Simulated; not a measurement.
The cell is BBi as a honeycomb monolayer; cell and atoms were relaxed with r2SCAN. The sheet's in-plane cell has a = 3.855 Å, b = 3.855 Å (γ = 120.0°), and its outermost atoms lie 0.48 Å apart along the normal. B is surrounded by 3 Bi at 2.28 Å; Bi is surrounded by 3 B at 2.28 Å.

4 runs of a plane-wave code on this cell differ in the functional (and in the settings that go with it). Levels are in eV from each run's valence top; v1 is the last filled band, c1 the first empty one.

Run A, mean stress -1.3 N/m (compression positive):

| point | v2 | v1 | c1 | c2 |
| --- | --- | --- | --- | --- |
| Γ | -0.44 | -0.44 | 1.01 | 2.76 |
| M | -2.35 | -0.92 | 1.09 | 2.01 |
| K | -4.34 | 0.00 | 0.52 | 5.00 |

Run B, mean stress 0.0 N/m (compression positive):

| point | v2 | v1 | c1 | c2 |
| --- | --- | --- | --- | --- |
| Γ | -0.42 | -0.42 | 1.23 | 3.16 |
| M | -2.44 | -0.96 | 1.26 | 2.33 |
| K | -4.47 | 0.00 | 0.65 | 5.51 |

Run C, mean stress -0.6 N/m (compression positive):

| point | v2 | v1 | c1 | c2 |
| --- | --- | --- | --- | --- |
| Γ | -0.72 | -0.72 | 2.12 | 3.83 |
| M | -2.84 | -1.10 | 2.09 | 3.17 |
| K | -5.02 | 0.00 | 1.41 | 6.23 |

Run D, mean stress -0.5 N/m (compression positive):

| point | v2 | v1 | c1 | c2 |
| --- | --- | --- | --- | --- |
| Γ | -0.67 | -0.67 | 1.52 | 3.22 |
| M | -2.75 | -1.04 | 1.48 | 2.55 |
| K | -4.88 | 0.00 | 0.85 | 5.60 |

Q: Match the runs to LDA, r2SCAN, HSE06, PBE0.

A: A is LDA, B is r2SCAN, C is PBE0, D is HSE06. In order of the gap: LDA 0.52, r2SCAN 0.65, HSE06 0.85, PBE0 1.41 eV. The stress vanishes for r2SCAN, which relaxed the cell.

Simulation only: spin-unpolarised, and no claim that this is the phase found in nature.

Spin-orbit coupling is left out; in compounds of Pb, Bi, Tl or Hg it can lower a gap by up to about 1 eV, split its edges or invert the bands.

The stress of a hybrid is loosely converged in these runs.

The meshes of the hybrids are coarse, so their gaps aren't converged to the digits shown.

Wall time of the runs with 2 atoms in the input: LDA single point, 4.3 s on 2 threads; PBE band structure, 6.3 s on 2 threads; r2SCAN single point, 12 s on 2 threads; PBE relaxation, 15 s on one NVIDIA H100 GPU, with 2 threads; r2SCAN relaxation, 18 s on one NVIDIA H100 GPU, with 2 threads; PBE0 single point, 44 s on one NVIDIA H100 GPU, with 2 threads; HSE06 single point, 51 s on one NVIDIA H100 GPU, with 2 threads. They ran on 2 threads of AMD EPYC 7R13 (Zen 3), plus one NVIDIA H100 GPU for 4 of the runs. The times give a sense of scale, and aren't a controlled comparison. The hosts were shared, and the program was a development build.
